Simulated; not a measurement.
## Relaxing HfB

The calculation used DFT PBE, scalar-relativistic, plane waves, PAW.

The start puts HfB on the nickel arsenide structure type (P6_3/mmc, No. 194), with Hf in place of Ni, B in place of As, at a guessed volume.

The final relaxation ran on this input, with the default PAW datasets:

```yaml
crystal:
  lattice:
    - [3.342755789, 0.0, 0.0]
    - [-1.6713778945, 2.8949114319, 0.0]
    - [0.0, 0.0, 6.1324658859]
  atoms:
    - { symbol: Hf, position: [0.0, 0.0, 0.0] }
    - { symbol: Hf, position: [0.0, 0.0, 0.5] }
    - { symbol: B, position: [0.3333333333, 0.6666666667, 0.25] }
    - { symbol: B, position: [0.6666666667, 0.3333333333, 0.75] }
basis:
  ecutwfc: 420
kpoints:
  mp_grid: { grid: [15, 15, 8] }
hamiltonian:
  xc: pbe
scf:
  occupations: { method: gaussian, width: 0.1 }
output:
  forces: true
  stress: true
  eigenvalues: true
relax:
  adjacent_minimum: "off"
  f_tol: 0.01
  max_steps: 80
  cell: { stress_tol: 0.05 }
```

Launched as:

```bash
dft run input.yaml --threads 1 --pin off --max-ram 2560MiB --backend cpu --events-out ev --progress --plain --runs-dir out
```

The program printed at the end:

```
SCF converged after 4 iterations
Free energy (F): -31754.551698 eV
Harris-Foulkes:  -31754.551698 eV  (|F-HF|=1.46e-11)
Internal energy: -31754.536839 eV  (E = F + TS)
E sigma→0 (E₀):  -31754.544268 eV
Entropy (-TS):   -0.014858 eV (-3.715 meV/atom)
Fermi energy:    16.353958 eV
--- Per-component energies (eV) ---
  E_band       = 1.038843
  E_kinetic    = 937.647970
  E_local      = -11170.029180  (includes V_loc(G=0)·N_el)
  E_nonlocal   = -2462.563960
  E_hartree    = 5231.902307
  E_xc         = -662.744278
  E_vxc        = -606.557600  (∫ρ·V_xc dr)
  E_paw        = -14012.935378  (= ΣΔE_a)
  E_vpaw       = 2838.737363  (= ΣTr[D̂ρ^β])
  E_aug_tail   = -0.000007  (compensation charges beyond the density's cutoff)
  E_ewald      = -9615.814313
  E_smearing   = -0.014858  (= −TS)
  E_closure    = 0.000000  (closes the sum)
  Σ components = -31754.551698   (vs F -31754.551698, Δ=0.00e0)
--- Forces (eV/Å), atoms counted from 1 ---
  atom   1  Hf     0.00000000     0.00000000     0.00000000
  atom   2  Hf     0.00000000     0.00000000     0.00000000
  atom   3  B      0.00000000     0.00000000     0.00000000
  atom   4  B      0.00000000     0.00000000     0.00000000
  max |Σ_I F_I| component: 4.63e-18 eV/Å
--- Stress (GPa, compression-positive) ---
       -0.026014       0.000000       0.000000
        0.000000      -0.026014       0.000000
        0.000000       0.000000      -0.019161
  P = ⅓ Tr σ = -0.0237 GPa (-0.237 kbar)
--- Relaxed structure (3 steps of the walk, 2 accepted, 1 SCFs on fresh bases) ---
  F+E_penalty+E_count = -31754.55169756 eV   max|allowed force component| = 2.371e-17 eV/Å   (the final SCF, on the basis selected at the relaxed cell)
  cell:  # Å, volume = 59.4441 Å³
    - [3.342319, 0.0, 0.0]
    - [-1.671159, 2.894533, 0.0]
    - [0.0, 0.0, 6.144443]
  atoms:
    - { symbol: Hf, position: [0.000000, 0.000000, 0.0] }
    - { symbol: Hf, position: [0.000000, 0.000000, 0.5] }
    - { symbol: B, position: [0.333333, 0.666667, 0.25] }
    - { symbol: B, position: [0.666667, 0.333333, 0.75] }
```

Absolute energies hang on the potentials; compare differences alone.

The result has space group P6_3/mmc (No. 194). Around Hf lie 6 B at 2.47 Å; B has 6 Hf at 2.47 Å.

Against the elements it lies at 0.00 eV/atom. Energies over the elements count from the elements' standard structures at the same level, with no empirical corrections.

The k mesh leaves about 4 meV/atom of noise in metals. Spin–orbit coupling is left out.

A structure relaxed within its symmetry needn't be a true minimum.

Run times: 5 timed runs behind this (inputs of 2 to 12 atoms) needed 0.82 s to 2.1 min of wall time each (median 16 s), on 1 to 8 threads (processor not recorded). Among them: PBE single point, 6.3 s on one thread; PBE cell relaxation (2 runs), 89 s to 2.1 min each on one thread. Each time covers all that its run computed. The program was a development build.
